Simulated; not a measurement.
# BeZn$_{2}$O$_{3}$ (I-4m2) at 2 levels of theory

One geometry, relaxed with PBE; plane waves with PAW potentials, scalar-relativistic. No spin polarisation. Gaps are the least over mesh and band path; pressure is positive in compression.

```cif
data_structure
_symmetry_space_group_name_H-M 'I-4m2'
_symmetry_Int_Tables_number 119
_cell_length_a 3.0208
_cell_length_b 3.0208
_cell_length_c 13.5495
_cell_angle_alpha 90.000
_cell_angle_beta 90.000
_cell_angle_gamma 90.000
_cell_volume 123.64
loop_
_atom_site_label
_atom_site_type_symbol
_atom_site_symmetry_multiplicity
_atom_site_Wyckoff_symbol
_atom_site_fract_x
_atom_site_fract_y
_atom_site_fract_z
_atom_site_occupancy
Be1 Be 2 a 0.00000 0.00000 0.00000 1
Zn1 Zn 4 e 0.50000 0.50000 0.15617 1
O1 O 4 f 0.50000 0.00000 0.06190 1
O2 O 2 c 0.00000 0.50000 0.25000 1
```

| level | cutoff (eV) | k mesh | gap (eV) | pressure (GPa) |
| --- | --- | --- | --- | --- |
| PBE | 420 | 12×12×12 | 1.56 | 0.0 |

Problem. What comes out on the same cell with r2SCAN?

Solution.
| level | cutoff (eV) | k mesh | gap (eV) | pressure (GPa) |
| --- | --- | --- | --- | --- |
| r2SCAN | 500 | 12×12×12 | 2.03 | -5.8 |

It was reached by relaxing an invented guess, and it needn't be the stable form of this composition.

Wall time of the runs with 6 atoms in the input, where recorded: PBE cell relaxation, 4.6 min; PBE single point, 7 min; r2SCAN single point, 10 min. They ran on one thread of Intel Xeon at 2.5 GHz (Skylake/Cascade Lake). This isn't a like-for-like benchmark. The hosts were shared, and the program was a development build.
